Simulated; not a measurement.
# Energy ranking of Ta2Si3 structures

The calculation used DFT PBE, scalar-relativistic, plane waves, PAW. All cells share a 420 eV cutoff and Γ-centred k meshes spaced at most about 0.3 Å⁻¹ (about 0.25 or finer for metals, 2π included). No spin polarisation.

The zero of energy is the elements' standard structures at the same level; no fitted shifts are applied.

Temperature and zero-point effects are left out. The comparison covers the computed candidates alone. The k mesh leaves some 4 meV/atom of noise in the energy of each metallic cell. Spin–orbit coupling, which can matter for Ta, is left out.

Invented guesses were relaxed alike, and ends that match in structure were merged. ΔE counts from the first row. Coordination counts Si atoms around Ta (those within 1.25 times the shortest such distance or 1.15 times the sum of covalent radii; a plus sign parts nearer from farther groups; a slash parts the counts of unlike sites). The ends were matched against large subsets of the Crystallography Open Database and the Materials Project, so a missing match doesn't prove that a structure is unreported.

| # | reached from | type and space group | atoms | Å³/atom | coordination | ΔE (meV/atom) | gap on mesh (eV) | in databases |
| --- | --- | --- | --- | --- | --- | --- | --- | --- |
| 1 | a relaxed cell, shaken at random and relaxed again | C2/m (No. 12) | 5 | 16.1 | Ta 7 | 0 | 0.00 | no match |
| 2 | a relaxed cell, shaken at random and relaxed again | P2_1/m (No. 11) | 10 | 16.1 | Ta 6/8 | 4 | 0.00 | no match |
| 3 | In3Ni2 type (P-3m1) | P-3m1 (No. 164) | 5 | 18.1 | Ta 5+3 | 242 | 0.00 | no match |
| 4 | random cell | P6/mmm (No. 191) | 5 | 19.9 | Ta 6 | 305 | 0.00 | no match |
| 5 | Nd2O3 type (P321), changed on relaxing | P-62m (No. 189) | 5 | 17.2 | Ta 6 | 327 | 0.00 | no match |
| 6 | random cell | P4/mmm (No. 123) | 5 | 19.0 | Ta 2+8 | 1278 | 0.00 | no match |

The first two are tied within the noise. The first: Space group C2/m (No. 12), monoclinic, a = 9.098 Å, b = 3.619 Å, c = 5.169 Å, β = 108.5°. Ta is surrounded by 7 Si at 2.53–2.73 Å; Si on a site of symmetry 2/m has 4 Ta at 2.53 Å and 4 Si at 2.71 Å; around Si on a site of symmetry m lie 2 Si at 2.49 Å, 5 Ta at 2.62–2.73 Å and 2 Si at 2.71 Å. Its energy over the elements is −0.24 eV/atom. It lies below the elements, which doesn't yet make it stable against other compounds or structures. An observed structure of this formula, if there is one, may be missing.

```cif
data_structure
_symmetry_space_group_name_H-M 'C2/m'
_symmetry_Int_Tables_number 12
_cell_length_a 9.0984
_cell_length_b 3.6194
_cell_length_c 5.1695
_cell_angle_alpha 90.000
_cell_angle_beta 108.492
_cell_angle_gamma 90.000
_cell_volume 161.45
loop_
_atom_site_label
_atom_site_type_symbol
_atom_site_symmetry_multiplicity
_atom_site_Wyckoff_symbol
_atom_site_fract_x
_atom_site_fract_y
_atom_site_fract_z
_atom_site_occupancy
Ta1 Ta 4 i 0.87812 0.50000 0.20640 1
Si1 Si 2 a 0.00000 0.00000 0.00000 1
Si2 Si 4 i 0.81123 0.50000 0.66386 1
```

The second: Space group P2_1/m (No. 11), monoclinic, a = 3.376 Å, b = 4.968 Å, c = 9.668 Å, β = 97.6°. Ta on its first site is surrounded by 8 Si at 2.56–2.79 Å, 3 Ta at 3.20–3.38 Å and 2 Si at 3.33 Å; around Ta on its second site lie 6 Si at 2.61–2.62 Å and 7 Ta at 3.09–3.38 Å; Si on a site of symmetry m has 2 Si at 2.45 Å, 4 Ta at 2.56–2.79 Å and 2 Si at 2.99 Å; around Si on a site of symmetry 1 lie 3 Si at 2.43–2.53 Å and 5 Ta at 2.61–2.69 Å. Counting Si atoms around Ta, the first has Ta 7 and the second has Ta 6/8. The first and the second both hold Si–Si chains. Shaken at random and relaxed again, row 3 falls into row 1, 242 meV/atom lower, so it is a saddle point or a shallow minimum. Shaken at random and relaxed again, row 5 falls into row 2, 0.32 eV/atom lower, so it is a saddle point or a shallow minimum. Cells without such a test can be saddle points.
